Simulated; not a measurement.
A sheet of MgI₂ under strain

A free-standing layer, 3 atoms in a cell of 4.132 × 4.132 Å at 120° (1T type), 3.36 Å between its outer nuclei, the layer of the known bulk crystal. The program: PBE+D3(BJ), PAW, 420 eV, 6×6×1 mesh. It is strained by x per cent equally along both axes, atoms relaxed; y is the tensile stress along x per length. The small cell can't ripple, as a free sheet would under compression.

```
x (%) y (N/m)
 -4.0    -2.04
 -2.0    -0.91
  0.0     0.00
  2.0     0.75
  4.0     1.35
  7.0        ?
```

Task: Fit y = c1 x + c2 x² to the other rows, give the stiffness, and predict the missing row.

Result: Least squares on the rows shown. y = 0.4220 x − 0.02147 x². The stiffness C11 + C12 is 100 c1 = 42 N/m. At x = 7.0 the fit asked for gives 1.90 N/m. The run gave 2.04 N/m, so the fit is 0.14 N/m too low, 3.4 % of the span of the series, against an rms of 0.01 N/m on the fitted rows. The row lies outside the fitted range. With a term in x³ added, a fit to the same known rows predicts 2.08 N/m, so most of the miss is curvature that the known rows already hold.

Wall times with 3 atoms in the input, where recorded: PBE+D3(BJ) cell relaxation, 9.1 s; PBE+D3(BJ) relaxation (5 runs), 15 to 20 s each. They ran on one thread (processor not recorded). The times give a sense of scale, and aren't a controlled comparison. The program was a development build.
